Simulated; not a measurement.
**From formation energies to a reaction energy: Al3Cu2**

The calculation used DFT PBE, scalar-relativistic, plane waves, PAW. Settings: cutoff 420 eV, Γ-centred meshes spaced at most about 0.3 Å⁻¹, and about 0.25 Å⁻¹ or finer for metals (2π included), Gaussian smearing. No spin polarisation.

The zero of energy is the elements' standard structures at the same level; no fitted shifts are applied.

All energies are static (0 K, no zero-point motion).

A trial structure of Al3Cu2 (reached from: Ga3Pt2 type (P-3m1); relaxed: space group P-3m1 (No. 164), a = 4.143 Å, c = 5.040 Å) has a formation energy of -0.162 eV/atom. At its composition the lowest mixture among the elements and 6 reference phases computed alike (others may be missing) consists of these:

```
        phase             source  ΔE_f (eV/atom)
   AlCu (P-1)  Materials Project          -0.220
Al2Cu (Fm-3m)  Materials Project          -0.185
```

Problem. Write the balanced decomposition and find its energy per atom, per formula unit and per mole of formula units.

Solution. Balancing Al and Cu gives Al3Cu2 → AlCu + Al2Cu. The left side holds 5 atoms, and the products take 2/5 (AlCu) and 3/5 (Al2Cu) of them. The mixture therefore lies at 2/5 × (-0.220) + 3/5 × (-0.185) = -0.199 eV/atom. The reaction energy is -0.199 − (-0.162) = -0.037 eV/atom. Times 5 atoms that is -0.185 eV per Al3Cu2, and times 96.485 it is -18 kJ per mole of Al3Cu2. Decomposition is downhill, so the trial structure is unstable against this mixture.
